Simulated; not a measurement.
Trial structure of Hf3ZrTe8, not yet relaxed:

```cif
data_structure
_symmetry_space_group_name_H-M 'P2/m'
_symmetry_Int_Tables_number 10
_cell_length_a 6.6948
_cell_length_b 7.7305
_cell_length_c 6.8084
_cell_angle_alpha 90.000
_cell_angle_beta 90.000
_cell_angle_gamma 90.000
_cell_volume 352.37
loop_
_atom_site_label
_atom_site_type_symbol
_atom_site_symmetry_multiplicity
_atom_site_Wyckoff_symbol
_atom_site_fract_x
_atom_site_fract_y
_atom_site_fract_z
_atom_site_occupancy
Zr1 Zr 1 b 0.00000 0.50000 0.00000 1
Hf1 Hf 1 a 0.00000 0.00000 0.00000 1
Hf2 Hf 2 j 0.50000 0.25000 0.00000 1
Te1 Te 4 o 0.83333 0.25000 0.24730 1
Te2 Te 2 n 0.33333 0.50000 0.24730 1
Te3 Te 2 m 0.33333 0.00000 0.24730 1
```

The calculation used an electronic-structure code, DFT PBE, scalar-relativistic, plane waves, PAW. Plane waves to 420 eV, a k mesh through Γ of 4×2×4 on the computed 12-atom cell and Gaussian smearing (0.10 eV); no spin polarisation.

Formation energies are uncorrected and refer to the elements' standard structures at the same level.

Q: How far from equilibrium is it?

A: The pressure is 7.9 GPa (the mean over three directions, positive in compression), the largest force is 1.49 eV/Å, and the energy is −0.75 eV/atom against the elements. The shortest distance is 2.80 Å.

Q: Is it a good guess?

A: A fair one: relaxing gains under 0.1 eV/atom (the start's value is from the coarse mesh, so the gain is rough) in 11 ionic steps and ends at −0.84 eV/atom on the finer mesh. The symmetry stays P2/m (No. 10). The volume per atom grows by 11.5 %, from 29.4 to 32.7 Å³. The shortest distance goes from 2.80 Å (Hf–Te and Zr–Te) to 2.90 Å (Hf–Te). Conventional cell: a = 6.891 Å, b = 7.953 Å, c = 7.171 Å, β = 90.0°. Zr has 6 Te at 2.92 Å; Hf on a site of symmetry 2/m has 6 Te at 2.90 Å; Te on a site of symmetry 1 has 2 Hf at 2.90 Å and 1 Zr at 2.92 Å; 3 more sites not described.

The last run used a 6×6×6 mesh for its 12-atom cell and Gaussian smearing of 0.10 eV. No dispersion correction is applied, so the spacing and binding between layers, chains or molecules are poorly described. Spin–orbit coupling, which can matter for Hf and Te, is left out. The reference form of Te is held partly by dispersion forces, which this level lacks. The relaxation can't lower the symmetry of the start, and the grade says only how near the guess is to its own end. A later test with randomly moved atoms came back to the same energy, though modes that don't fit the test's cell weren't probed.

Wall time of the runs with 12 atoms in the input, where recorded: PBE single point (2 runs), 12 to 57 s each; PBE cell relaxation (2 runs), 98 s to 5.8 min each. They ran on 4 threads of Intel Xeon Platinum 8259CL (Skylake/Cascade Lake). Launch command: `dft run input.yaml --threads 4 --pin off --max-ram 8192MiB --backend cpu --events-out ev --progress --plain --runs-dir out`. Each time covers all that its run computed. The hosts were shared with other jobs. The program was a development build.
